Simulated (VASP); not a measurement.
# Sr2Ti3O8 in VASP: work function with LDA

Aim: the work function of Sr2Ti3O8 with LDA.

Everything below comes from runs of VASP 6.6.1. Logs are shortened: lines on timing, memory, paths and dates and some standing lists are left out, and cuts for length are marked.

## 1. The slab as given

The cell holds a slab with vacuum, 13 atoms: a = 3.860 Å, b = 3.860 Å, c = 28.287 Å, α = 90.00°, β = 90.00°, γ = 90.00°.

The cell was built by a generator and needn't be a form met in nature.

## 2. Work function, LDA

The input, INCAR:

```
SYSTEM = Sr2Ti3O8
PREC = Accurate
ENCUT = 520
EDIFF = 1E-6
ISMEAR = 0
SIGMA = 0.05
LREAL = .FALSE.
LASPH = .TRUE.
NELM = 80
ALGO = Normal
ISIF = 2
LWAVE = .FALSE.
LCHARG = .TRUE.
LDIPOL = .TRUE.
IDIPOL = 3
DIPOL = 0.5 0.5 0.500
LVHAR = .TRUE.
LVACPOTAV = .TRUE.
KPAR = 4
```

The input, KPOINTS:

```
regular mesh
0
G
  9 9 1
  0 0 0
```

The input, POSCAR:

```
Sr2Ti3O8                                
1.0
    3.8601100000      0.0000000000      0.0000000000
    0.0000000000      3.8601100000      0.0000000000
    0.0000000000      0.0000000000     28.2868899400
  Ti              O               Sr            
     3     8     2
Direct
     0.5000000000000000    0.5000000000000000    0.3670861715117140
     0.5000000000000000    0.5000000000000000    0.5000000000000000
     0.5000000000000000    0.5000000000000000    0.6329138284882858
     1.0000000000000000    0.5000000000000000    0.3645647549528337
     0.5000000000000000    1.0000000000000000    0.3645647549528337
     0.5000000000000000    0.5000000000000000    0.4316300608208501
     1.0000000000000000    0.5000000000000000    0.5000000000000000
     0.5000000000000000    0.0000000000000000    0.5000000000000000
     0.5000000000000000    0.5000000000000000    0.5683699391791499
     0.0000000000000000    0.5000000000000000    0.6354352450471660
     0.5000000000000000    1.0000000000000000    0.6354352450471660
     1.0000000000000000    0.0000000000000000    0.4281391920459726
     1.0000000000000000    0.0000000000000000    0.5718608079540277
```

Potentials or basis: VASP PAW LDA potentials, release 64 (Ti_sv, O, Sr_sv).

Command:

```console
> cat potpaw_LDA.64/Ti_sv/POTCAR potpaw_LDA.64/O/POTCAR potpaw_LDA.64/Sr_sv/POTCAR > POTCAR
> mpirun -np 4 vasp_std > vasp.out
```

OUTCAR:

```text
SYSTEM = Sr2Ti3O8
   PREC = Accurate
   ENCUT = 520
   EDIFF = 1E-6
   ISMEAR = 0
   LREAL = .FALSE.
   LASPH = .TRUE.
   NELM = 80
   ISIF = 2

 ion  position               nearest neighbor table
   1  0.500  0.500  0.367-   6 1.83   5 1.93   4 1.93   5 1.93   4 1.93  12 3.23  12 3.23  12 3.23
                            12 3.23
   2  0.500  0.500  0.500-   7 1.93   8 1.93   8 1.93   7 1.93   6 1.93   9 1.93  12 3.40  12 3.40
                            13 3.40  13 3.40  12 3.40  13 3.40  12 3.40  13 3.40
   3  0.500  0.500  0.633-   9 1.83  10 1.93  11 1.93  11 1.93  10 1.93  13 3.23  13 3.23  13 3.23
                            13 3.23
   4  0.000  0.500  0.365-   1 1.93   1 1.93  12 2.64  12 2.64
   5  0.500  0.000  0.365-   1 1.93   1 1.93  12 2.64  12 2.64
   6  0.500  0.500  0.432-   1 1.83   2 1.93  12 2.73  12 2.73  12 2.73  12 2.73
   7  0.000  0.500  0.500-   2 1.93   2 1.93  13 2.80  12 2.80  13 2.80  12 2.80
   8  0.500  0.000  0.500-   2 1.93   2 1.93  13 2.80  12 2.80  12 2.80  13 2.80
   9  0.500  0.500  0.568-   3 1.83   2 1.93  13 2.73  13 2.73  13 2.73  13 2.73
  10  0.000  0.500  0.635-   3 1.93   3 1.93  13 2.64  13 2.64
  11  0.500  0.000  0.635-   3 1.93   3 1.93  13 2.64  13 2.64
  12  0.000  0.000  0.428-   4 2.64   5 2.64   4 2.64   5 2.64   6 2.73   6 2.73   6 2.73   6 2.73
                             7 2.80   8 2.80   8 2.80   7 2.80   1 3.23   1 3.23   1 3.23   1 3.23
  13  0.000  0.000  0.572-  10 2.64  11 2.64  10 2.64  11 2.64   9 2.73   9 2.73   9 2.73   9 2.73
                             8 2.80   7 2.80   8 2.80   7 2.80   3 3.23   3 3.23   3 3.23   3 3.23

  LATTYP: Found a simple tetragonal cell.
 ALAT       =     3.8601100000
 C/A-ratio  =     7.3280010000

  Lattice vectors:

 A1 = (   3.8601100000,   0.0000000000,   0.0000000000)
 A2 = (   0.0000000000,   3.8601100000,   0.0000000000)
 A3 = (   0.0000000000,   0.0000000000,  28.2868899400)

Analysis of symmetry for initial positions (statically):
=====================================================================
 Subroutine PRICEL returns:
 Original cell was already a primitive cell.

 Routine SETGRP: Setting up the symmetry group for a
 simple tetragonal supercell.

 Subroutine GETGRP returns: Found 16 space group operations
 (whereof 16 operations were pure point group operations)
 out of a pool of 16 trial point group operations.

The static configuration has the point symmetry D_4h.

Analysis of symmetry for dynamics (positions and initial velocities):
=====================================================================
 Subroutine PRICEL returns:
 Original cell was already a primitive cell.

 Routine SETGRP: Setting up the symmetry group for a
 simple tetragonal supercell.

 Subroutine GETGRP returns: Found 16 space group operations
 (whereof 16 operations were pure point group operations)
[... 139 lines left out ...]
   GGA     = CA    functional components
   LHFCALC =     F    Hartree Fock is set to
   AEXX    =    0.0000 exact exchange contribution
   IVDW    =     0    specifies the selected vdW correction
   LEPSILON=     F    determine dielectric tensor
   LRPA    =     F    only Hartree local field effects (RPA)
 non-spin polarized calculation
 Gauss-broadening in eV      SIGMA  =   0.05
  energy-cutoff  :      520.00
  volume of cell :      421.49
 maximum number of plane-waves:     11406
 NGX is ok and might be reduce to    30
   NGX = 15   NGY = 15   NGZ =105

 dipolmoment           0.000000      0.000000     -0.000000 electrons x Angstroem

 number of electron     104.0000050 magnetization

 dipolmoment           0.000000      0.000000      0.000000 electrons x Angstroem

 Free energy of the ion-electron system (eV)
  ---------------------------------------------------
  ext. energy  EPLUGINS =         0.00000000
  ---------------------------------------------------
  free energy    TOTEN  =      -115.40783775 eV

  energy without entropy =     -115.40783775  energy(sigma->0) =     -115.40783775

 E-fermi :  -1.6627     XC(G=0):  -4.6401

 val. band max:       -1.9899276511   @ k =   0.4444   0.4444   0.0000
 cond. band min:      -0.8037352851   @ k =   0.0000   0.0000   0.0000
 fundamental gap:      1.1861923661
 Fermi energy:        -1.6626660439

 k-point     1 :       0.0000    0.0000    0.0000
  band No.  band energies     occupation
      1     -58.4407      2.00000
      2     -58.2004      2.00000
      3     -58.2004      2.00000
      4     -35.2722      2.00000
      5     -35.1353      2.00000
      6     -35.1009      2.00000
[... 964 lines left out ...]
     61       2.1475      0.00000
     62       2.1683      0.00000

------------------------ aborting loop because EDIFF is reached ----------------------------------------

  FORCE on cell =-STRESS in cart. coord.  units (eV):
  Direction    XX          YY          ZZ          XY          YZ          ZX
  --------------------------------------------------------------------------------------
  -------------------------------------------------------------------------------------
  Total       -4.8855527     -4.8855527     -0.1922867      0.0000000      0.0000000      0.0000000
  in kB      -18.5711897    -18.5711897     -0.7309289      0.0000000      0.0000000      0.0000000
  external PRESSURE =     -12.6244361 kB  Pullay stress =       0.0000000 kB

 VOLUME and BASIS-vectors are now :
 -----------------------------------------------------------------------------
  energy-cutoff  :      520.00
  volume of cell :      421.49
      direct lattice vectors                 reciprocal lattice vectors
     3.860110000  0.000000000  0.000000000     0.259059975  0.000000000  0.000000000
     0.000000000  3.860110000  0.000000000     0.000000000  0.259059975  0.000000000
     0.000000000  0.000000000 28.286889940     0.000000000  0.000000000  0.035352066

 POSITION                                       TOTAL-FORCE (eV/Angst)
 -----------------------------------------------------------------------------------
      1.93006      1.93006     10.38373        -0.000000      0.000000     -0.004943
      1.93006      1.93006     14.14344         0.000000     -0.000000     -0.000000
      1.93006      1.93006     17.90316         0.000000      0.000000      0.004943
      0.00000      1.93006     10.31240         0.000000      0.000000      0.003378
      1.93006      0.00000     10.31240         0.000000      0.000000      0.003378
      1.93006      1.93006     12.20947        -0.000000     -0.000000      0.004911
      0.00000      1.93006     14.14344         0.000000     -0.000000     -0.000000
      1.93006      0.00000     14.14344         0.000000     -0.000000     -0.000000
      1.93006      1.93006     16.07742         0.000000      0.000000     -0.004911
      0.00000      1.93006     17.97449         0.000000     -0.000000     -0.003378
      1.93006      0.00000     17.97449         0.000000     -0.000000     -0.003378
      0.00000      0.00000     12.11073         0.000000     -0.000000     -0.006039
      0.00000      0.00000     16.17616         0.000000     -0.000000      0.006039
 -----------------------------------------------------------------------------------
    total drift:                                0.000000      0.000000      0.000000

  FREE ENERGIE OF THE ION-ELECTRON SYSTEM (eV)
  ---------------------------------------------------
  free  energy   TOTEN  =      -115.4078377518 eV

  energy  without entropy=     -115.4078377518  energy(sigma->0) =     -115.40783775

 vacuum level on the upper side and lower side of the slab         3.561         3.561
```

It took 3.2 min on 4 MPI ranks of Intel Xeon 6975P-C (Granite Rapids), shared host; peak memory 0.57 GiB.

Results:

```yaml
Free_energy: -115.4078 eV
Largest_force: 0.006 eV/Å
Band_gap_on_the_k_mesh: 1.19 eV, indirect (least direct gap 1.86 eV)
Ionisation_potential_of_the_upper_face: 5.55 eV
```

Forces on the atoms (eV/Å):
```
Ti   0.000  0.000 -0.005
Ti   0.000  0.000  0.000
Ti   0.000  0.000  0.005
O    0.000  0.000  0.003
O    0.000  0.000  0.003
O    0.000  0.000  0.005
O    0.000  0.000  0.000
O    0.000  0.000  0.000
O    0.000  0.000 -0.005
O    0.000  0.000 -0.003
O    0.000  0.000 -0.003
Sr   0.000  0.000 -0.006
Sr   0.000  0.000  0.006
```
